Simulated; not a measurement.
**CdTe, settings compared**

Input:

```yaml
crystal:
  lattice:
    - [0.0, 3.119794, 3.119794]
    - [3.119794, 0.0, 3.119794]
    - [3.119794, 3.119794, 0.0]
  atoms:
    - { symbol: Te, position: [0.5, 0.5, 0.5] }
    - { symbol: Cd, position: [0.0, 0.0, 0.0] }
  symmetry: { tolerance: 0.0003 }
kpoints:
  mp_grid: { grid: [5, 5, 5], shift: [0, 0, 0] }
magnetization:
  spin_polarized: false
scf:
  occupations: { method: fermi_dirac }
hamiltonian:
  pseudopotentials: { kind: paw }
  xc: r2scan
basis:
  ecutwfc: 500
output:
  forces: true
  stress: true
  eigenvalues: true
```

Launch command:

```bash
dft run input.yaml --threads 1 --pin off --max-ram 2560MiB --backend cpu --events-out ev --progress --plain --runs-dir out
```

Origin of the cell: a known structure type with other elements, at an estimated volume, so it need not be a known compound.

The smearing width isn't typed, so it takes its default of 0.1 eV.

Output of this run (shortened):

```
SCF iter   1: F=—  HF=-15263.744149 eV  Δρ=5.30e-3  dr2=1.05e-2  dr2_τ=1.05e-2
SCF iter   2: F=—  HF=-15263.751980 eV  Δρ=2.57e-3  dr2=1.76e-3  dr2_τ=3.98e-4
SCF iter   3: F=—  HF=-15263.753210 eV  Δρ=5.61e-4  dr2=1.66e-4  dr2_τ=4.99e-6
SCF iter   4: F=—  HF=-15263.753229 eV  Δρ=1.17e-4  dr2=6.07e-6  dr2_τ=2.03e-7
SCF iter   5: F=—  HF=-15263.753236 eV  Δρ=3.77e-5  dr2=9.46e-7  dr2_τ=3.69e-8
SCF iter   6: F=-15263.753236 eV  HF=-15263.753236 eV  Δρ=1.40e-5  dr2=6.16e-8  dr2_τ=5.43e-9
SCF 1 converged in 6 iterations: F = -15263.753236 eV  dr2 = 6.16e-8
SCF converged after 6 iterations
Free energy (F): -15263.753236 eV
Harris-Foulkes:  -15263.753236 eV  (|F-HF|=4.59e-9)
Internal energy: -15263.728250 eV  (E = F + TS)
E sigma→0 (E₀):  -15263.740743 eV
Entropy (-TS):   -0.024986 eV (-12.493 meV/atom)
Fermi energy:    8.935444 eV
--- Per-component energies (eV) ---
  E_band       = -770.997118
  E_kinetic    = 684.164311
  E_local      = -4748.611995  (includes V_loc(G=0)·N_el)
  E_nonlocal   = -275.283887
  E_hartree    = 2427.531763
  E_xc         = -282.402759
  E_vxc        = -355.707884  (∫ρ·V_xc dr)
  E_paw        = -8793.554979  (= ΣΔE_a)
  E_vpaw       = -954.511003  (= ΣTr[D̂ρ^β])
  E_aug_tail   = -0.000031  (compensation charges beyond the density's cutoff)
  E_vtau       = 23.894528  (kinetic-family band-sum trace: ∫τ·v_τ [+ j·A + Jᵃ·Aᵃ] dr)
  E_ewald      = -4275.290758
  E_core_change = -0.279915  (= ΣΔE_core)
  E_smearing   = -0.024986  (= −TS)
  Σ components = -15263.753236   (vs F -15263.753236, Δ=0.00e0)
--- Forces (eV/Å), atoms counted from 1 ---
  atom   1  Te     0.000000    -0.000000     0.000000
  atom   2  Cd    -0.000000     0.000000     0.000000
  max |Σ_I F_I| component: 0.0 eV/Å
--- Stress (GPa, compression-positive) ---
       -3.314443      -0.000000      -0.000000
       -0.000000      -3.314443      -0.000000
        0.000000      -0.000000      -3.314443
  P = ⅓ Tr σ = -3.3144 GPa (-33.144 kbar)
```

The same input was run again with these changes:

1. `scf.lower_state_search` default → "off"; `kpoints.mp_grid.grid` [5, 5, 5] → [6, 6, 6]; `basis.ecutwfc` 500 → "25.7 Ry"
2. `basis.ecutwfc` 500 → "700 eV"
3. `scf.eigensolver.kind` default → davidson; `basis.precision` default → f64; `scf.mixing.algorithm` default → msr1; `scf.mixing.beta` default → 0.7
4. `scf.mixing.algorithm` default → anderson; `scf.mixing.beta` default → 0.1; `scf.mixing.ndim` default → 2; `hamiltonian.dispersion` default → d4

| run | end | SCF iterations | P (GPa) | max force component (eV/Å) | moment (μB) | ΔE(σ→0) (meV/atom) |
| --- | --- | --- | --- | --- | --- | --- |
| base | converged | 6 | -3.31 | 0.000 | – | 0 |
| 1 | converged | 6 | -3.30 | 0.000 | – | 7.06 |
| 2 | converged | 6 | -3.32 | 0.000 | – | -1.64 |
| 3 | converged | 6 | -3.31 | 0.000 | – | 0.00 |
| 4 | converged | 23 | -3.99 | 0.000 | – | – |

Energies are compared only where functional, datasets, charge and starting cell are the same.

Not properties of the system: run 1 (too coarse or loose: `basis.ecutwfc` = "25.7 Ry").

Caveats of the base run: no spin-orbit coupling, though heavy elements are present; the k mesh is coarse if the cell is a metal.

Run 1: the cutoff lies below the datasets' advice.

The base run ran for 3.5 s of wall time on 1 CPU thread(s) of a shared host, from the program's own first density.
